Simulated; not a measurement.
**Orderings of Sc3AlN4 on the rock salt lattice**

The calculation used DFT PBE, scalar-relativistic, plane waves, PAW. All cells share a 420 eV cutoff and Γ-centred k meshes spaced at most about 0.3 Å⁻¹ (2π included). No spin polarisation.

Temperature and zero-point effects are left out. Each row is a relaxed arrangement of Sc and Al on shared sites of the rock salt type. The column n gives the unlike atoms among the 12 nearest shared sites, averaged over those sites; energies count from the lowest row.

```
row       space group    source  atoms  n (of 12)  V (Å³/atom)  gap on mesh (eV)  ΔE (meV/atom)
  1     Cmmm (No. 65)  invented      8       5.00        10.79              0.31            0.0
  2  I4/mmm (No. 139)  invented      8       6.00        10.84              0.40           18.1
  3   Pm-3m (No. 221)  invented      8       6.00        10.87              0.44              ?
```

The cell of row 3:

```yaml
crystal:
  lattice:
    - [4.43042, 0.00000, 0.00000]
    - [0.00000, 4.43042, 0.00000]
    - [0.00000, 0.00000, 4.43042]
  atoms:
    - { symbol: Sc, position: [0.00000, 0.00000, 0.50000] }
    - { symbol: Sc, position: [0.50000, 0.00000, 0.00000] }
    - { symbol: Sc, position: [0.00000, 0.50000, 0.00000] }
    - { symbol: Al, position: [0.50000, 0.50000, 0.50000] }
    - { symbol: N, position: [0.50000, 0.50000, 0.00000] }
    - { symbol: N, position: [0.00000, 0.50000, 0.50000] }
    - { symbol: N, position: [0.50000, 0.00000, 0.50000] }
    - { symbol: N, position: [0.00000, 0.00000, 0.00000] }
```

**Question.** Estimate the missing energy, and say where the row ranks.

**Answer.** 33.3 meV/atom, above row 2, the highest. The energy rises with n on the whole, though n alone doesn't fix it. Rows 2 and 3 share n and still differ by 15.2 meV/atom, so farther pairs, strain or a change of electronic state count too. Row 3: Around Sc lie 6 N at 2.22 Å, 4 Al at 3.13 Å and 8 Sc at 3.13 Å; Al has 6 N at 2.22 Å and 12 Sc at 3.13 Å; N on a site of symmetry 4/mmm is surrounded by 2 Al at 2.22 Å and 4 Sc at 2.22 Å; N on a site of symmetry m-3m has 6 Sc at 2.22 Å.

Kohn–Sham gaps at this level usually fall short of measured ones. The one arrangement computed on the zinc blende type lies 160 meV/atom higher than the lowest row. Only small cells were tried; in real samples the shared sites are often disordered. Some candidate types were left out of the draw beforehand, so a known form may be missing.

Timing: 4 of the runs behind this (PBE cell relaxation; inputs of 8 atoms) took 31 s to 1.8 min of wall time each, on one thread of Intel Xeon at 2.7 GHz. Launch command: `dft run input.yaml --threads 1 --pin off --max-ram 2560MiB --backend cpu --events-out ev --progress --plain --runs-dir out`. The hosts were shared, and the program was a development build.
